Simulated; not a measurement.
input.yaml

```yaml
crystal:
  lattice:
    - [0.0, 2.0754001591, 2.0754001591]
    - [2.0754001591, 0.0, 2.0754001591]
    - [2.0754001591, 2.0754001591, 0.0]
  atoms:
    - { symbol: Ta, position: [0.0, 0.0, 0.0] }
hamiltonian:
  xc: r2scan
  pseudopotentials:
    kind: paw
    paw:
      Ta: "pseudopotentials/Ta.paw"
basis:
  ecutwfc: 500
  fft_grid_basis: typed
kpoints:
  mp_grid: { grid: [14, 14, 14], shift: [0, 0, 0] }
magnetization:
  spin_polarized: false
scf:
  occupations: { method: fermi_dirac, width: 0.1 }
  lower_state_search: "off"
output:
  stress: true
  write_density: true
  write_potential: true
  elf: true
  volumetric_format: npy
```

Terminal output

```
Engine: dft, x86_64-unknown-linux-gnu
Pseudopotentials: kind: paw
Pseudopotential: Ta, paw, valence charge 13, recommended cutoff 500 eV (meta_gga) 
Functional definition: r2SCAN
  parameter k0 = 0.174
  parameter k1 = 0.065
  parameter a1 = 4.9479
  exchange = r2scan_x(k0 = k0, k1 = k1, a1 = a1)
  correlation = r2scan_c
Crystal: 1 atoms, lattice volume = 17.879 Å³
Basis set: ecut = 500 eV, 459 PW (Γ), exchange–correlation on 96×96×96 points (64 copies of the dense FFT grid, shifted against one another)
Bands: 11, of which v1, the nominal top of the filled ones, is band 7 counted from 1 (6 counted from 0)
Symmetry: 48 space group operations
Space group: Fm-3m (ITA 225), of the structure as read, at distance tolerance 2.6e-5 Å
k-points: 104 of 2744
Non-local potential: Ta, projectors of the file, l = 0: 3, l = 1: 2, l = 2: 2, l = 3: 1
PAW form: soft (Blöchl's): semilocal exchange-correlation on the pseudo side does not see the compensation charge
PAW frozen core: Ta, regenerated for the run's functional (the file was generated under x = pbe(κ = 0.804, μ = 0.2195149727645171), c = pbe(β = 0.06672455060314922))
PAW one-centre angular grid: Ta, 590 points (default); XC on 160 Gauss nodes
Initial density: superposition of atomic densities (neutral atoms: chi_scale 0, normalization atom), corrected by the library's trained network
Initial wavefunctions: pseudopotential atomic-orbital guess
Functional: x = r2scan, c = r2scan; τ floored in thin density (d = 2e-4 eV/Å³)
SCF iter   1: F=-9944.071944 eV  HF=-9944.050799 eV  |F-HF|=2.11e-2  |Δ(HF+E_count)|=         —  Δρ=6.77e-3  dr2=2.23e-3  dr2_τ=1.80e-2  ethr=1.77e-3  ⟨swp⟩=5.8  Hψ=6854  notcnv=0
SCF iter   2: F=-9944.073282 eV  HF=-9944.072274 eV  |F-HF|=1.01e-3  |Δ(HF+E_count)|=   2.15e-2  Δρ=4.21e-3  dr2=1.00e-3  dr2_τ=2.62e-4  ethr=1.72e-5  ⟨swp⟩=2.4  Hψ=3035  notcnv=0  defer=1
SCF iter   3: F=-9944.073383 eV  HF=-9944.073376 eV  |F-HF|=6.97e-6  |Δ(HF+E_count)|=   1.10e-3  Δρ=7.00e-4  dr2=6.41e-5  dr2_τ=2.07e-5  ethr=7.70e-6  ⟨swp⟩=2.0  Hψ=1699  notcnv=0  defer=1
SCF iter   4: F=-9944.073395 eV  HF=-9944.073393 eV  |F-HF|=2.57e-6  |Δ(HF+E_count)|=   1.69e-5  Δρ=2.47e-4  dr2=4.77e-6  dr2_τ=1.71e-6  ethr=4.93e-7  ⟨swp⟩=2.3  Hψ=1640  notcnv=0  defer=1
SCF iter   5: F=-9944.073396 eV  HF=-9944.073395 eV  |F-HF|=3.61e-7  |Δ(HF+E_count)|=   2.53e-6  Δρ=1.15e-4  dr2=1.02e-6  dr2_τ=2.88e-7  ethr=3.67e-8  ⟨swp⟩=1.1  Hψ=1172  notcnv=0  defer=1
SCF iter   6: F=-9944.073396 eV  HF=-9944.073396 eV  |F-HF|=3.29e-9  |Δ(HF+E_count)|=   4.35e-7  Δρ=9.52e-6  dr2=6.83e-9  dr2_τ=5.11e-9  ethr=7.69e-10  ⟨swp⟩=6.6  Hψ=6547  notcnv=0
SCF 1 converged in 6 iterations: F = -9944.073396 eV  dr2 = 6.83e-9
SCF converged after 6 iterations
Free energy (F): -9944.073396 eV
Harris-Foulkes:  -9944.073396 eV  (|F-HF|=3.29e-9)
Internal energy: -9944.038154 eV  (E = F + TS)
E sigma→0 (E₀):  -9944.055775 eV
Entropy (-TS):   -0.035242 eV (-35.242 meV/atom)
Fermi energy:    19.082807 eV
--- Per-component energies (eV) ---
  E_band       = -114.116657
  E_kinetic    = 367.637755
  E_local      = -543.157284  (includes V_loc(G=0)·N_el)
  E_nonlocal   = 14.831231
  E_hartree    = 189.032179
  E_xc         = -204.641195
  E_vxc        = -222.289261  (∫ρ·V_xc dr)
  E_paw        = -8422.973267  (= ΣΔE_a)
  E_vpaw       = -120.375382  (= ΣTr[D̂ρ^β])
  E_aug_tail   = 0.000077  (compensation charges beyond the density's cutoff)
  E_vtau       = 11.172191  (kinetic-family band-sum trace: ∫τ·v_τ [+ j·A + Jᵃ·Aᵃ] dr)
  E_ewald      = -1344.011370
  E_core_change = -0.756280  (= ΣΔE_core)
  E_smearing   = -0.035242  (= −TS)
  E_closure    = 0.000000  (closes the sum)
  Σ components = -9944.073396   (vs F -9944.073396, Δ=0.00e0)
--- Stress (GPa, compression-positive) ---
        8.799264       0.000000       0.000000
       -0.000000       8.799264      -0.000000
        0.000000       0.000000       8.799264
  P = ⅓ Tr σ = 8.7993 GPa (87.993 kbar)
--- Band table (eV; the first three rows and the last of 104) ---
  k-point 0: bands = ["-50.2498", "-15.5095", "-15.5095", "-15.5095", "10.3211", "19.5533", "19.5533", "19.5533", "23.0141", "23.0141", "31.7658"]
  k-point 1: bands = ["-50.2439", "-15.5767", "-15.5178", "-15.5178", "10.5461", "19.3487", "19.6598", "19.6598", "22.9045", "22.9045", "32.2373"]
  k-point 2: bands = ["-50.2272", "-15.7621", "-15.5409", "-15.5409", "11.1817", "18.8666", "19.9080", "19.9080", "22.7063", "22.7063", "33.2879"]
  k-point 103: bands = ["-50.0888", "-16.4118", "-16.2494", "-15.9768", "15.8571", "17.1165", "18.4153", "21.6066", "26.1993", "29.8098", "30.2148"]
```

Launched by

```sh
dft run input.yaml --threads 1 --pin off --max-ram 3584MiB --backend cpu --events-out ev --progress --plain --runs-dir out
```

On 1 thread of Intel(R) Xeon(R) Platinum 8259CL CPU @ 2.50GHz (Skylake/Cascade Lake) (shared host) this took about 6.5 s of wall time and 6.4 s of CPU time.
